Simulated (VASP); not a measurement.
GaP: work function with PBEsol

GaP, a slab with vacuum:

```
Ga P
1.0
     3.84458    0.00000    0.00000
     0.00000    5.43706    0.00000
     0.00000    0.00000   30.33807
Ga P
6 6
Direct
  0.00000 0.05500 0.35566
  0.50000 0.48107 0.40191
  0.00000 0.98419 0.46956
  0.50000 0.48419 0.53044
  0.00000 0.98107 0.59808
  0.50000 0.55500 0.64434
  0.50000 0.26194 0.33440
  0.00000 0.73159 0.40564
  0.50000 0.23621 0.46703
  0.00000 0.73621 0.53297
  0.50000 0.23159 0.59436
  0.00000 0.76194 0.66560
```

The cell was built by a generator and needn't be a form met in nature.

```yaml
Program: VASP 6.6.1
Task: work function
Functional: PBEsol
Potentials_or_basis: VASP PAW PBE potentials, release 64 (Ga_d, P)
Cutoff: 520 eV
k_mesh: 9 × 6 × 1
Occupations: gaussian, width 0.05 eV
Spin: no spin polarisation
Dipole_correction: yes
Further_INCAR_settings: ALGO = Normal; EDIFF = 1e-06
```

The largest force is 0.016 eV/Å. The band gap on the k mesh is 1.00 eV, indirect (least direct gap 1.64 eV). The ionisation potential of the upper face is 5.31 eV.

Forces in eV/Å, atoms in the order of the input:
```
Ga   0.000 -0.002  0.005
Ga   0.000  0.010  0.002
Ga   0.000  0.008  0.005
Ga   0.000  0.008 -0.005
Ga   0.000  0.010 -0.002
Ga   0.000 -0.002 -0.005
P    0.000 -0.007  0.014
P    0.000 -0.006 -0.011
P    0.000 -0.003  0.013
P    0.000 -0.003 -0.013
P    0.000 -0.006  0.011
P    0.000 -0.007 -0.014
```

Levels at points of the mesh, in eV from the valence-band top:
```csv
k point,band 50,band 51,band 52,band 53,band 54,band 55,band 56,band 57,band 58,band 59
"(0.00, 0.00, 0.00)",-0.73,-0.46,-0.32,-0.24,0.00,1.64,1.88,1.97,2.02,2.68
"(0.00, 0.50, 0.00)",-1.32,-1.03,-1.02,-0.78,-0.77,1.58,1.58,2.24,2.24,2.64
```

Wall time 5.9 min on 4 MPI ranks on Intel(R) Xeon(R) 6975P-C (Granite Rapids) (shared host), peak memory 0.95 GiB a rank.

Caveat: the PAW data sets were made with another functional, which shifts forces and pressure a little.
